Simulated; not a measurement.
Theory: DFT PBE, scalar-relativistic, plane waves, PAW. All cells share a 420 eV cutoff and Γ-centred k meshes spaced at most about 0.3 Å⁻¹ (about 0.25 or finer for metals, 2π included). No spin polarisation.

Temperature and zero-point effects are left out.

Two relaxed structures of La3YO2:

A. Space group P-3m1 (No. 164), trigonal, a = 3.708 Å, c = 12.195 Å. La on a site of symmetry 3m has 3 O at 2.64 Å, 9 La at 3.64–3.71 Å and 3 Y at 3.81 Å; La on a site of symmetry -3m is surrounded by 6 O at 2.56 Å and 12 La at 3.64–3.71 Å; Y has 6 Y at 3.71 Å and 6 La at 3.81 Å; O has 6 La at 2.56–2.64 Å.

B. Space group P4/mmm (No. 123), tetragonal, a = 4.945 Å, c = 5.485 Å. Around La on a site of symmetry mmm lie 2 O at 2.74 Å, 8 La at 3.50–3.69 Å and 4 Y at 3.69 Å; around La on a site of symmetry 4/mmm lie 4 O at 2.47 Å, 4 Y at 3.50 Å and 8 La at 3.69 Å; Y is surrounded by 4 O at 2.47 Å and 12 La at 3.50–3.69 Å; O has 2 La at 2.47 Å, 2 Y at 2.47 Å and 2 La at 2.74 Å.

**Question.** Which form is favoured at zero pressure, and by what margin per atom?

**Answer.** B is lower, by 52 meV/atom. A has space group P-3m1 (No. 164), 24.2 Å³/atom and no gap on its mesh; B has space group P4/mmm (No. 123), 22.4 Å³/atom and no gap. Counting O atoms around La and Y (those within 1.25 times the shortest such distance or 1.15 times the sum of covalent radii, 1.27 where that leaves under three; a plus sign parts nearer from farther groups; the shortest distance is added where it exceeds 1.18 times the sum of covalent radii; a slash parts the counts of unlike sites), A has La 3/6, Y 6+6 from 5.2 Å and B has La 2/4, Y 4. The denser one is the lower, and pressure would at first widen the difference. Both come from invented guesses.

Cells relaxed within their symmetry can be saddle points.
